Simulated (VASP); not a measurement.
# Settings for Rh₁₂N: nudged elastic band

Rh₁₂N, slab, 13 atoms in the cell. PBE, nudged elastic band; PAW potentials Rh_pv, N (PBE set). VASP 6.6.1.

Wanted: barrier within 0.02 eV.

Path: N hops from a hollow site to the next hollow site of Rh(100).

The series start from Moving images: 1; Force threshold EDIFFG (eV/Å): -0.05; Optimiser of the band: quasi-Newton, POTIM 0.3; Spring constant SPRING: -5; First guess of the path: IDPP. Each series keeps the choices made before it, and each single choice may use up half of a tolerance. Times cover all steps of a run.

## Force threshold EDIFFG (eV/Å)

| Force threshold EDIFFG (eV/Å) | Barrier (eV) |
|---|---|
| -0.3 | 0.647 |
| -0.1 | 0.635 |
| -0.05 | 0.630 |
| -0.02 (reference) | 0.629 |

Chosen: -0.1, the loosest value from which every tighter one stays within half of the tolerance.

## Optimiser of the band

| Optimiser of the band | Barrier (eV) |
|---|---|
| quasi-Newton, POTIM 0.3 | 0.635 |
| quasi-Newton, POTIM 0.5 | 0.636 |
| quasi-Newton, POTIM 0.3, 2 steps kept | 0.634 |
| velocity quench, POTIM 0.1 | 0.632 |
| damped dynamics, POTIM 0.2, SMASS 0.8 | 0.633 |
| damped dynamics, POTIM 0.1, SMASS 2 (steepest descent) | 0.634 |

Chosen: quasi-Newton, POTIM 0.3.

## Spring constant SPRING

| Spring constant SPRING | Barrier (eV) | Time (s) |
|---|---|---|
| -5 | 0.635 | 1353 |
| -1 | 0.635 | 1307 |
| -15 | 0.635 | 1309 |
| 0 | 0.635 | 1311 |

Chosen: -5.

## All choices together

| Input | Barrier (eV) |
|---|---|
| conjugate gradient (naive) | 0.629 |
| chosen settings | 0.635 |
| reference settings throughout | 0.629 |

The tolerance is met.

The naive input against the chosen one: IBRION 2 instead of 1; POTIM 0.5 instead of 0.3; NSW 60 instead of 100; EDIFFG -0.05 instead of -0.1.

## The input

INCAR.step1:
```
PREC = Normal ; ENCUT = 400
EDIFF = 1E-6 ; ISMEAR = 1
SIGMA = 0.1 ; LREAL = False
LASPH = True ; NELM = 100
ALGO = Normal ; LWAVE = False
LCHARG = False ; IBRION = 2
NSW = 100 ; ISIF = 2
EDIFFG = -0.02 ; POTIM = 0.5
KPAR = 4
```

INCAR.step3, as INCAR.step1 but for:
```
- IBRION = 2
- ISIF = 2
- EDIFFG = -0.02
- POTIM = 0.5
+ IBRION = 1
+ POTIM = 0.3
+ EDIFFG = -0.1
+ SPRING = -5
+ IMAGES = 1
```

KPOINTS:
```
k-points
0
Gamma
  3 3 1
```

00/POSCAR:
```
Rh12N
1.0
    5.3679304187      0.0000000000      0.0000000000
    0.0000000000      5.3679304187      0.0000000000
    0.0000000000      0.0000000000     18.9657000000
Rh N
12 1
Selective dynamics
Direct
    0.0000000000      0.0000000000      0.3163605878  F F F
    0.5000000000      0.0000000000      0.3163605878  F F F
    0.0000000000      0.5000000000      0.3163605878  F F F
    0.5000000000      0.5000000000      0.3163605878  F F F
    0.2500000000      0.2500000000      0.4095903308  T T T
    0.7500000000      0.2500000000      0.4127789040  T T T
    0.2500000000      0.7500000000      0.4127789040  T T T
    0.7500000000      0.7500000000      0.4136030063  T T T
    0.9998242815      0.9998242815      0.5159926220  T T T
    0.5001757185      0.9998242815      0.5159926220  T T T
    0.9998242815      0.5001757185      0.5159926220  T T T
    0.5001757185      0.5001757185      0.5159926220  T T T
    0.2500000000      0.2500000000      0.5512240816  T T T
```

01/POSCAR:
```
Rh12N
1.0
    5.3679304187      0.0000000000      0.0000000000
    0.0000000000      5.3679304187      0.0000000000
    0.0000000000      0.0000000000     18.9657000000
Rh N
12 1
Selective dynamics
Direct
    0.0000000000      0.0000000000      0.3163605878  F F F
    0.5000000000      0.0000000000      0.3163605878  F F F
    0.0000000000      0.5000000000      0.3163605878  F F F
    0.5000000000      0.5000000000      0.3163605878  F F F
    0.2502721733      0.2500292302      0.4111330241  T T T
    0.7501020088      0.2500290740      0.4111417298  T T T
    0.2446538852      0.7499032935      0.4110767412  T T T
    0.7557399816      0.7499034000      0.4111565604  T T T
    1.0047426466      1.0028372618      0.5164000767  T T T
    0.5004903096      0.9737380020      0.5090515737  T T T
    1.0047438073      0.4971610846      0.5164002102  T T T
    0.5004902492      0.5262734357      0.5090492885  T T T
    0.4999963769      0.2501298401      0.5702109675  T T T
```

02/POSCAR:
```
Rh12N
1.0
    5.3679304187      0.0000000000      0.0000000000
    0.0000000000      5.3679304187      0.0000000000
    0.0000000000      0.0000000000     18.9657000000
Rh N
12 1
Selective dynamics
Direct
    0.0000000000      0.0000000000      0.3163605878  F F F
    0.5000000000      0.0000000000      0.3163605878  F F F
    0.0000000000      0.5000000000      0.3163605878  F F F
    0.5000000000      0.5000000000      0.3163605878  F F F
    0.2500000000      0.2500000000      0.4127788998  T T T
    0.7500000000      0.2500000000      0.4095903207  T T T
    0.2500000000      0.7500000000      0.4136030066  T T T
    0.7500000000      0.7500000000      0.4127788998  T T T
    1.0001757508      0.9998242492      0.5159926318  T T T
    0.4998242492      0.9998242492      0.5159926318  T T T
    1.0001757508      0.5001757508      0.5159926318  T T T
    0.4998242492      0.5001757508      0.5159926318  T T T
    0.7500000000      0.2500000000      0.5512240386  T T T
```

POSCAR.step1:
```
Rh12N
1.0
    5.3679304187      0.0000000000      0.0000000000
    0.0000000000      5.3679304187      0.0000000000
    0.0000000000      0.0000000000     18.9657000000
Rh N
12 1
Selective dynamics
Direct
    0.0000000000      0.0000000000      0.3163605878  F F F
    0.5000000000      0.0000000000      0.3163605878  F F F
    0.0000000000      0.5000000000      0.3163605878  F F F
    0.5000000000      0.5000000000      0.3163605878  F F F
    0.2500000000      0.2500000000      0.4164280781  T T T
    0.7500000000      0.2500000000      0.4164280781  T T T
    0.2500000000      0.7500000000      0.4164280781  T T T
    0.7500000000      0.7500000000      0.4164280781  T T T
    0.0000000000      0.0000000000      0.5164955683  T T T
    0.5000000000      0.0000000000      0.5164955683  T T T
    0.0000000000      0.5000000000      0.5164955683  T T T
    0.5000000000      0.5000000000      0.5164955683  T T T
    0.2500000000      0.2500000000      0.5674817057  T T T
```

POSCAR.step2:
```
Rh12N
1.0
    5.3679304187      0.0000000000      0.0000000000
    0.0000000000      5.3679304187      0.0000000000
    0.0000000000      0.0000000000     18.9657000000
Rh N
12 1
Selective dynamics
Direct
    0.0000000000      0.0000000000      0.3163605878  F F F
    0.5000000000      0.0000000000      0.3163605878  F F F
    0.0000000000      0.5000000000      0.3163605878  F F F
    0.5000000000      0.5000000000      0.3163605878  F F F
    0.2500000000      0.2500000000      0.4164280781  T T T
    0.7500000000      0.2500000000      0.4164280781  T T T
    0.2500000000      0.7500000000      0.4164280781  T T T
    0.7500000000      0.7500000000      0.4164280781  T T T
    0.0000000000      0.0000000000      0.5164955683  T T T
    0.5000000000      0.0000000000      0.5164955683  T T T
    0.0000000000      0.5000000000      0.5164955683  T T T
    0.5000000000      0.5000000000      0.5164955683  T T T
   -0.2500000000      0.2500000000      0.5674817057  T T T
```

Commands (each step's output is kept before the next begins):
```
cat potpaw_PBE.64/Rh_pv/POTCAR potpaw_PBE.64/N/POTCAR > POTCAR
cp INCAR.step1 INCAR
cp POSCAR.step1 POSCAR
mpirun -np 8 vasp_std > vasp.out
cp POSCAR.step2 POSCAR
mpirun -np 8 vasp_std > vasp.out
# 00 and 02 hold the relaxed ends; the images between are interpolated (pair-distance (IDPP))
cp INCAR.step3 INCAR
mpirun -np 8 vasp_std > vasp.out
```

The naive input happens to agree within the tolerance here, in 1976 s.

Limits: the slab is thin and the surface cell small, so the value carries both errors; a single image in the middle can't show two humps with a dip between them, and says nothing of the springs.

The chosen input took VASP 6.6.1 1353 s on 8 cores (Intel Xeon Platinum 8259CL @ 2.50GHz (Skylake/Cascade Lake)), a shared host.
